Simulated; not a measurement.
Strain and the gap of BTe (GaSe-type monolayer)

A free-standing GaSe-type monolayer of BTe, relaxed with r2SCAN in a PAW code. The sheet's in-plane cell has a = 3.556 Å, b = 3.556 Å (γ = 120.0°), and its outermost atoms lie 3.81 Å apart along the normal. B has 1 B at 1.71 Å and 3 Te at 2.31 Å; Te has 3 B at 2.31 Å.

The axes x, y and z are those of this cell:
```xyz
4
Lattice="3.5561 0.0000 0.0000 -1.7780 3.0796 0.0000 0.0000 0.0000 30.8805" Properties=species:S:1:pos:R:3 pbc="T T F"
B     0.0000    2.0531   11.8560
B     0.0000    2.0531   10.1440
Te    1.7780    1.0265   12.9039
Te    1.7780    1.0265    9.0961
```
The sheet repeats along a and b alone.

Unstrained: PBE gives an indirect gap of 1.546 eV, from Γ to Γ–M (0.72 of the way from Γ); the least direct gap is 2.362 eV at Γ. A second conduction valley, at K, lies only 24 meV higher, so their order isn't settled. r2SCAN gives an indirect gap of 1.780 eV, from Γ to Γ–M (0.72 of the way from Γ); the least direct gap is 2.675 eV at Γ. A second conduction valley, at K, lies only 1 meV higher, so their order isn't settled. The HSE06 gap is indirect, 2.176 eV (Γ to K), below the direct gap of 3.172 eV at Γ. A second conduction valley, at Γ–M (0.72 of the way from Γ), lies only 1 meV higher, so their order isn't settled. Meshes: PBE 12×12×1, r2SCAN 12×12×1, HSE06 6×6×1. Strains are changes of length per length. After each strain the atoms were relaxed again with r2SCAN within the symmetry that the strain leaves, so tilts or polar shifts that break it weren't tested; points keep the names that they have in the unstrained zone. Simulation only: spin-unpolarised, and no claim that this is the phase found in nature.

Changes of the least gap in eV (an overlap counts as a negative gap):
```json
{"strain": "in-plane biaxial -0.5 %", "area change (%)": "-1.0", "space group": "–", "PBE": "-0.052", "r2SCAN": "-0.079", "HSE06": "-0.081", "energy rise, r2SCAN (meV/atom)": "0.7"}
{"strain": "uniaxial +1.5 % along y", "area change (%)": "+1.5", "space group": "–", "PBE": "-0.108", "r2SCAN": "-0.113", "HSE06": "-0.105", "energy rise, r2SCAN (meV/atom)": "2.8"}
{"strain": "in-plane biaxial +2.5 %", "area change (%)": "+5.1", "space group": "–", "PBE": "+0.034", "r2SCAN": "+0.035", "HSE06": "+0.043", "energy rise, r2SCAN (meV/atom)": "17.3"}
{"strain": "uniaxial -5.0 % along x", "area change (%)": "-5.0", "space group": "–", "PBE": "-0.666", "r2SCAN": "-0.726", "HSE06": "-0.727", "energy rise, r2SCAN (meV/atom)": "36.6"}
```

In-plane biaxial -0.5 %. HSE06: the gap goes from 2.176 to 2.095 eV (-0.081 eV). Stress change with r2SCAN, compression positive: xx +0.89, yy +0.89 N/m. For HSE06, dE_g/d ln A = 8.1 eV over this step.

Uniaxial +1.5 % along y, other directions held. HSE06: the gap goes from 2.176 to 2.071 eV (-0.105 eV); the edges move from Γ → K to Γ → M [(1/2, 0, 0)]. Stress change with r2SCAN, compression positive: xx -0.30, yy -2.16 N/m.

In-plane biaxial +2.5 %. HSE06: the gap goes from 2.176 to 2.219 eV (+0.043 eV); the edges move from Γ → K to Γ → M. Stress change with r2SCAN, compression positive: xx -3.83, yy -3.83 N/m.

Uniaxial -5.0 % along x, other directions held. HSE06: the gap goes from 2.176 to 1.449 eV (-0.727 eV); the edges go from Γ → K to Γ → Γ–K (0.98). Stress change with r2SCAN, compression positive: xx +9.11, yy +1.17 N/m.

No spin-orbit coupling is included; it can move band edges with weight on the heavy atoms by tenths of an eV.

Where an edge lies off the special points, it is a point of the mesh or the k point where a search put PBE's edge or least direct gap, reused for the other functionals, whose own edges may lie a little apart.

The meshes of the hybrids are coarse, so their gaps aren't converged to the digits shown.

Wall time of the runs with 4 atoms in the input: PBE single point (5 runs), 4.8 to 11 s each; r2SCAN single point (5 runs), 11 to 24 s each; HSE06 single point (5 runs), 82 s to 3.8 min each. They ran on 4 threads of Arm Neoverse V2. Launch command: `dft run input.yaml --threads 4 --pin off --max-ram 5529MiB --backend cpu --events-out ev --progress --plain --runs-dir out`. Each time covers all that its run computed. The hosts were shared, and the program was a development build.
